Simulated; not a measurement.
An input:

```yaml
crystal:
  lattice:
    - [2.491755966, 0.0, 0.0]
    - [-1.245877983, 2.1579239666, 0.0]
    - [0.0, 0.0, 4.0690374925]
  atoms:
    - { symbol: Ni, position: [0.3333333333, 0.6666666667, 0.25], spin: 0.8 }
    - { symbol: Ni, position: [0.6666666667, 0.3333333333, 0.75], spin: -0.8 }
hamiltonian:
  xc: lda
  pseudopotentials:
    kind: paw
    paw:
      Ni: "pseudopotentials/Ni.paw"
basis:
  ecutwfc: 420
  fft_grid_basis: typed
kpoints:
  mp_grid: { grid: [14, 14, 8], shift: [0, 0, 0] }
magnetization:
  spin_polarized: true
scf:
  occupations: { method: fermi_dirac, width: 0.05 }
relax:
  max_steps: 60
  f_tol: 0.01
  cell: {}
```

Terminal output

```
Warning: the record states the generating functional pbe (its physics header spells it `PBE`), which answers neither for hamiltonian.xc's functional nor for the lda family's — results may be inconsistent (PPs are generated against a specific XC)
Engine: dft, x86_64-unknown-linux-gnu
Pseudopotentials: kind: paw
Pseudopotential: Ni, paw, valence charge 18, recommended cutoff 420 eV (normal) 
Functional definition: SPW92
  exchange = slater_x
  correlation = pw_c
Crystal: 2 atoms, lattice volume = 21.879 Å³
Basis set: ecut = 420 eV, 403 PW (Γ)
Bands: 23, of which v1, the nominal top of the filled ones, is band 18 counted from 1 (17 counted from 0)
Symmetry: 12 space group operations
Space group: P-6m2 (ITA 187), of the structure as read, at distance tolerance 2.8e-5 Å
Magnetic group: BNS 194.267 (UNI 1497), of the structure as read, at distance tolerance 2.8e-5 Å
k-points: 120 of 1568 (time reversal used)
Non-local potential: Ni, projectors of the file, l = 0: 3, l = 1: 2, l = 2: 3, l = 3: 1
PAW form: soft (Blöchl's): semilocal exchange-correlation on the pseudo side does not see the compensation charge
PAW frozen core: Ni, regenerated for the run's functional, and the local potential with it (the file was generated under x = pbe(κ = 0.804, μ = 0.2195149727645171), c = pbe(β = 0.06672455060314922))
PAW one-centre angular grid: Ni, 590 points (default); XC on 64 Gauss nodes
Initial density: superposition of atomic densities (chi_scale 0.1, normalization cell)
Starting moments: Σ|m| = 1.6 μB on 2 of 2 sites
Starting magnetic order: antiferromagnet; an inversion exchanges its spin sublattices: spin-degenerate at every k-point
Initial wavefunctions: pseudopotential atomic-orbital guess
Functional: x = slater, c = lda
SCF iter   1: F=—  HF=-11544.995273 eV  |F-HF|=—  |Δ(HF+E_count)|=         —  Δρ=5.58e-2 (↑5.58e-2 ↓5.58e-2)  dr2=1.50e0  dr2_m=4.23e-2  M=-0.000 μB ∫|m|=1.417 μB  β_m=0.30  ethr=3.10e-3  ⟨swp⟩=5.4  Hψ=20657  notcnv=0
Mixer restart at iter 1: flushing history
SCF iter   2: F=—  HF=-11544.648550 eV  |F-HF|=—  |Δ(HF+E_count)|=   3.47e-1  Δρ=1.46e-2 (↑1.46e-2 ↓1.46e-2)  dr2=2.02e-2  dr2_m=2.50e-2  M=-0.000 μB ∫|m|=1.347 μB  β_m=0.29  ethr=3.10e-3  ⟨swp⟩=2.5  Hψ=10262  notcnv=0  defer=40
SCF iter   3: F=—  HF=-11545.294006 eV  |F-HF|=—  |Δ(HF+E_count)|=         —  Δρ=5.14e-2 (↑5.14e-2 ↓5.13e-2)  dr2=5.37e-2  dr2_m=4.99e-1  M=0.000 μB ∫|m|=0.775 μB  β_m=0.29  ethr=5.62e-5  ⟨swp⟩=2.1  Hψ=9184  notcnv=0  defer=40
Mixer restart at iter 3: flushing history
SCF iter   4: F=—  HF=-11545.770529 eV  |F-HF|=—  |Δ(HF+E_count)|=   4.77e-1  Δρ=4.27e-2 (↑4.27e-2 ↓4.27e-2)  dr2=1.97e-2  dr2_m=3.55e-1  M=-0.000 μB ∫|m|=0.692 μB  β_m=0.52  ethr=5.62e-5  ⟨swp⟩=2.1  Hψ=10544  notcnv=0  defer=40
...
SCF iter  11: F=—  HF=-11546.716287 eV  |F-HF|=—  |Δ(HF+E_count)|=  1.27e-11  Δρ=1.14e-7 (↑3.61e-8 ↓1.14e-7)  dr2=2.13e-12  dr2_m=3.34e-13  M=1.117 μB ∫|m|=1.231 μB  β_m=0.90  ethr=1.00e-12  ⟨swp⟩=1.2  Hψ=5641  notcnv=0
SCF iter  12: F=-11546.716287 eV  HF=-11546.716287 eV  |F-HF|=7.28e-12  |Δ(HF+E_count)|=  3.64e-12  Δρ=1.22e-7 (↑4.38e-8 ↓1.22e-7)  dr2=5.33e-12  dr2_m=3.35e-13  M=1.117 μB ∫|m|=1.231 μB  ethr=1.00e-12  ⟨swp⟩=4.0  Hψ=24947  notcnv=0
the starting moments were not kept: 1 of 2 ended reversed and 1 kept their direction, counting a site from 0.1 of the cell's largest site moment. The largest reversed, site 1 (counted from 0, in the order of the report's site_moments_mub), started with -0.8 μB and closes at +5.8e-1 μB in its sphere. The starting moments cancel, and the net magnetisation is 1.2e0 μB in size, over 0.1 of its absolute magnetisation of 1.2e0 μB.
SCF 6 converged in 12 iterations: F = -11546.716287 eV  dr2 = 5.33e-12
relax step   6: F+E_penalty+E_count = -11546.71628672 eV  Δ(F+E_penalty+E_count) = +1.029e-3 eV  max|allowed force component| = 2.313e-17 eV/Å  Δτ_max = 0.0000 Å  P = -0.020 GPa  Ω = 20.106 Å³  stress off target by 2.06e-2 GPa  SCF on the basis re-selected at this cell (its energy is not comparable with the rows above)  (12 SCF iters)
basis re-selected at this cell: Δ(F+E_penalty+E_count) = +1.029e-3 eV, ΔP = -0.020 GPa vs the last step (what re-selecting the basis moved, of the pressure what is left beyond the Pulay correction that the steps carried, after the strain that the cell walked since its last selection, with what the two solves' SCF thresholds leave and, on support functions, any second-order correction that the steps lacked; it is no measure of the basis error at this ecutwfc). The dense FFT grid was sized anew with the basis: this SCF ran on 18×18×27 points, the steps before it on 18×18×30, so part of this shift can come from that change (see relax.cell in the input reference). This SCF's stress stands 2.06e-2 GPa from its target on what of the cell is left free (relax.cell.stress_tol is 5.00e-2 GPa) and its largest allowed force component is 2.31e-17 eV/Å (relax.f_tol is 1.00e-2 eV/Å): within both
SCF converged after 12 iterations
Magnetization: 1.1172 μB (18.5586 up, 17.4414 down)
Absolute magnetization: 1.2321 μB (∫|ρ↑−ρ↓|, with the PAW one-centre terms)
Spin contamination: 0.0068 ħ² per cell (⟨S²⟩ above its minimum at these occupations)
Per-site moments (μB) at R_I (Å): [(0.5838486518533357, 0.9971719406414722), (0.5838482437733935, 0.9971719406414722)]
Free energy (F): -11546.716287 eV
Harris-Foulkes:  -11546.716287 eV  (|F-HF|=7.28e-12)
Internal energy: -11546.682829 eV  (E = F + TS)
E sigma→0 (E₀):  -11546.699558 eV
Entropy (-TS):   -0.033458 eV (-16.729 meV/atom)
Fermi energy:    19.602979 eV
--- Per-component energies (eV) ---
  E_band       = -514.825459
  E_kinetic    = 569.071304
  E_local      = -6616.815925  (includes V_loc(G=0)·N_el)
  E_nonlocal   = 1276.031024
  E_hartree    = 2763.027092
  E_xc         = -170.807215
  E_vxc        = -221.145291  (∫ρ·V_xc dr)
  E_paw        = -3124.636603  (= ΣΔE_a)
  E_vpaw       = -1048.021951  (= ΣTr[D̂ρ^β])
  E_aug_tail   = 0.001144  (compensation charges beyond the density's cutoff)
  E_ewald      = -6243.421891
  E_core_change = 0.868241  (= ΣΔE_core)
  E_smearing   = -0.033458  (= −TS)
  E_closure    = 0.000000  (closes the sum)
  Σ components = -11546.716287   (vs F -11546.716287, Δ=0.00e0)
--- Forces (eV/Å), atoms counted from 1 ---
  atom   1  Ni     0.00000000     0.00000000     0.00000000
  atom   2  Ni    -0.00000000    -0.00000000     0.00000000
  max |Σ_I F_I| component: 9.25e-18 eV/Å
--- Stress (GPa, compression-positive) ---
       -0.020631       0.000000       0.000000
       -0.000000      -0.020631       0.000000
        0.000000       0.000000      -0.017840
  P = ⅓ Tr σ = -0.0197 GPa (-0.197 kbar)
--- Relaxed structure (5 steps of the walk, 5 accepted, 1 SCFs on fresh bases) ---
  F+E_penalty+E_count = -11546.71628672 eV   max|allowed force component| = 2.313e-17 eV/Å   (the final SCF, on the basis selected at the relaxed cell)
  cell:  # Å, volume = 20.1055 Å³
    - [2.4173865227672056, 4.575482996560621e-34, 0.0]
    - [-1.2086932613836028, 2.093518139482529, 0.0]
    - [0.0, 0.0, 3.9727669544153787]
  atoms:
    - { symbol: Ni, position: [0.3333333333333333, 0.6666666666666666, 0.25] }
    - { symbol: Ni, position: [0.6666666666666666, 0.33333333333333326, 0.75] }
```

Run time: the run behind this (2 atoms in its input) needed 24 s of wall time on 2 threads (processor not recorded). The program was a development build.
